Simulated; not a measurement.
The calculation used DFT PBE, scalar-relativistic, plane waves, PAW. All cells share a 420 eV cutoff and Γ-centred k meshes spaced about 0.3 Å⁻¹ or finer (0.25 for metals, 2π included). No spin polarisation.

All energies are static (0 K, no zero-point motion).

Compare these two cells of Si7N, each relaxed at this level.

A.

```yaml
crystal:
  lattice:
    - [3.59832, 2.07749, 6.48011]
    - [-3.59832, 2.07749, 6.48011]
    - [0.00000, -4.15498, 6.48011]
  atoms:
    - { symbol: Si, position: [0.43942, 0.43942, 0.43942] }
    - { symbol: Si, position: [0.56058, 0.56058, 0.56058] }
    - { symbol: Si, position: [0.43703, 0.94397, 0.43703] }
    - { symbol: Si, position: [0.56297, 0.05603, 0.56297] }
    - { symbol: Si, position: [0.56297, 0.56297, 0.05603] }
    - { symbol: Si, position: [0.43703, 0.43703, 0.94397] }
    - { symbol: Si, position: [0.96096, 0.96096, 0.40007] }
    - { symbol: Si, position: [0.40007, 0.96096, 0.96096] }
    - { symbol: Si, position: [0.96096, 0.40007, 0.96096] }
    - { symbol: Si, position: [0.59993, 0.03904, 0.03904] }
    - { symbol: Si, position: [0.03904, 0.03904, 0.59993] }
    - { symbol: Si, position: [0.03904, 0.59993, 0.03904] }
    - { symbol: Si, position: [0.94397, 0.43703, 0.43703] }
    - { symbol: Si, position: [0.05603, 0.56297, 0.56297] }
    - { symbol: N, position: [0.09489, 0.09489, 0.09489] }
    - { symbol: N, position: [0.90511, 0.90511, 0.90511] }
```

B.

```yaml
crystal:
  lattice:
    - [7.33415, 0.00000, 0.00000]
    - [-3.66708, 6.35156, 0.00000]
    - [0.00000, 0.00000, 5.92843]
  atoms:
    - { symbol: Si, position: [0.33333, 0.66667, 0.82186] }
    - { symbol: Si, position: [0.65542, 0.82771, 0.00261] }
    - { symbol: Si, position: [0.17229, 0.82771, 0.00261] }
    - { symbol: Si, position: [0.17229, 0.34458, 0.00261] }
    - { symbol: Si, position: [0.37291, 0.18645, 0.89941] }
    - { symbol: Si, position: [0.81355, 0.62709, 0.89941] }
    - { symbol: Si, position: [0.81355, 0.18645, 0.89941] }
    - { symbol: Si, position: [0.66667, 0.33333, 0.32186] }
    - { symbol: Si, position: [0.82771, 0.65542, 0.50261] }
    - { symbol: Si, position: [0.34458, 0.17229, 0.50261] }
    - { symbol: Si, position: [0.82771, 0.17229, 0.50261] }
    - { symbol: Si, position: [0.18645, 0.37291, 0.39941] }
    - { symbol: Si, position: [0.18645, 0.81355, 0.39941] }
    - { symbol: Si, position: [0.62709, 0.81355, 0.39941] }
    - { symbol: N, position: [0.33333, 0.66667, 0.50210] }
    - { symbol: N, position: [0.66667, 0.33333, 0.00210] }
```

Problem. Which form is favoured at zero pressure, and by what margin per atom?

Solution. A is lower, by 46 meV/atom. A has space group R-3m (No. 166), 18.2 Å³/atom and no gap on its mesh; B has space group P6_3mc (No. 186), 17.3 Å³/atom and no gap. Counting Si atoms around N (those within 1.25 times the shortest such distance or 1.15 times the sum of covalent radii), A has N 3 and B has N 4. A and B both hold Si–Si bonds in all directions. The lower one is the more open, so pressure narrows the difference. In A, Si on a site of symmetry 3m is surrounded by 4 Si at 2.28–2.36 Å; around Si on a site of symmetry m lie 4 Si at 2.28–2.38 Å; around N lie 3 Si at 1.84 Å; 1 more site not described. In B, Si on a site of symmetry 3m has 1 N at 1.90 Å and 3 Si at 2.31 Å; Si on a site of symmetry m is surrounded by 4 Si at 2.31–2.36 Å; around N lie 4 Si at 1.90–1.96 Å; 1 more site not described. Both come from trial cells of a structure search.

Trial moments fell under 0.15 μB along the way in R-3m and P6_3mc; another start might hold them. With atoms moved at random, A and B came back.

Wall-clock times, where recorded: PBE single point (3 runs, 16 atoms), 6.7 to 10 s each on one thread; PBE cell relaxation (2 runs, 16 atoms), 45 to 47 s each on one thread; PBE phonon run, 3.6 min on 3 threads. They ran on AMD EPYC 9R45 (Zen 5). Launch command of the longest: `dft run input.yaml --threads 3 --pin off --max-ram 7680MiB --backend cpu --events-out ev --progress --plain --runs-dir out`. Each time covers all that its run computed. The hosts were shared, and the program was a development build.
